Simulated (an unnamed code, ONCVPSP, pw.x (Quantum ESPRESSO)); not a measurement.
## Equation-of-state test of one ONCV potential (silicon (Si))

silicon (Si), optimised norm-conserving Vanderbilt (ONCV), made with ONCVPSP 4.0.1.1 (patched build) (PBE, scalar-relativistic). Core [Ne], reference 3s2 3p2. Waves: 3s: rc 1.80 bohr, ncon 5, nbas 8, qcut 4.1 1/bohr, 1 projector; 3p: rc 2.10 bohr, ncon 5, nbas 8, qcut 4.2 1/bohr, 3 projectors, debl 1.6 Ha; d scattering state at 0.33 Ha: rc 1.90 bohr, ncon 4, nbas 8, qcut 5.4 1/bohr, 3 projectors, debl 0.9 Ha. Local part: polynomial inside 1.30 bohr (lpopt 5, dvloc0 1 Ha). Core correction: Teter function fitted to the true core (icmod 2), fcfact 0.6.

Atomic tests: cutoffs needed: 7.8 Ha and 16 Ha (the cutoffs (Ha) at which the residual kinetic energy of the hardest occupied pseudo-wave falls to 1 and 0.1 mHa per electron) The cutoffs count occupied waves only; projector 3 of the p channel, the hardest unoccupied one, needs 41 Ha at the loose tolerance.; ghost test: no bound ghost flagged; GHOST(+) flagged for s at 6.2 eV; largest excitation error: +210 meV (all-electron minus pseudo) for 3s1 3p0, out of 4 test configurations.

Crystal test: diamond Si in pw.x 7.5, no spin, 8³ k-points, Fermi–Dirac smearing 0.01 Ry, cutoffs 50/200 Ry. The reference is all-electron LAPW (unnamed code) with the same functional, mesh and smearing; V0 and B0 come from Birch–Murnaghan fits to the pressures at five volumes. Errors are pseudo minus all-electron; Δ is the rms difference of the E(V) curves that follow from these fits, minima aligned, over ±6 % about the mean V0. Mesh and smearing are coarse, so the numbers serve the comparison and aren't converged zero-temperature values; the lattice is a test structure that the element need not adopt.

```csv
V (Å³/atom),P all-electron (GPa),P pseudo (GPa)
19.440,5.01,4.28
19.951,2.31,1.67
20.463,-0.05,-0.62
20.975,-2.12,-2.62
21.486,-3.93,-4.37
```

All-electron: a0 = 5.469 Å (V0 = 20.45 Å³/atom), B0 = 88.5 GPa.

Pseudopotential: mean pressure error (GPa): -0.58; a0 (Å): 5.457; a0 error (%): -0.22; B0 error (%): -0.4; Δ (meV/atom): 2.6. The generator flags a localised state at positive energy (s at 6 eV).

Task: At the middle volume, how do free energy and pressure move when the wave cutoff is lowered (ecutrho kept at four times it)?

Result:

```csv
cutoff (Ry),shift of F (meV/atom),shift of P (GPa)
22,+8.9,-0.15
30,+4.5,-0.03
40,+1.3,-0.02
```

The run at the middle volume (29 k-points, 7 iterations) took about 9.3 s on one core of a shared host (Neoverse-V2, 96 threads, 742 GiB, load 78).
